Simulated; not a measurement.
## Lattice vibrations of TmH3 at Γ

All numbers below come from an electronic-structure code, DFT PBE, scalar-relativistic, plane waves, PAW, and for the lanthanide a 4f-in-core norm-conserving potential. Settings: 690 eV plane-wave cutoff, Γ-centred 16×16×16 mesh, Fermi-Dirac smearing of 0.15 eV. No spin polarisation. Phonons by linear response, acoustic sum rule imposed.

Equilibrium structure at this level:
```xyz
4
Lattice="0.0000 2.5222 2.5222 2.5222 0.0000 2.5222 2.5222 2.5222 0.0000" Properties=species:S:1:pos:R:3 pbc="T T T"
Tm    0.0000    0.0000    0.0000
H     2.5222    2.5222    2.5222
H     1.2611    1.2611    1.2611
H     3.7833    3.7833    3.7833
```

The structure comes from a generated guess, relaxed at this level; another structure or a mixture of phases may lie lower. In a metal, frequencies depend on the k mesh and the smearing, soft modes most.

(1) Is this structure stable against zone-centre distortions?

(2) List the optical modes at Γ (i marks imaginary ones).

## Answers

(1) No: 3 of the 9 optical modes are imaginary.

(2)
```tsv
frequency (THz)	degeneracy
7.16i	3
32.84	3
32.87	3
```

The lanthanide is trivalent by construction, without f bands, f moments or other valences.

Timing: the PBE phonon run behind this took 2.7 min of wall time on one thread of Intel Xeon at 2.5 GHz (Skylake/Cascade Lake), with a peak memory of 0.94 GiB. The command was `dft run input.yaml --threads 1 --pin off --max-ram 2560MiB --backend cpu --events-out ev --progress --plain --runs-dir out`. The host was shared, so the time is rough. The program was a development build.
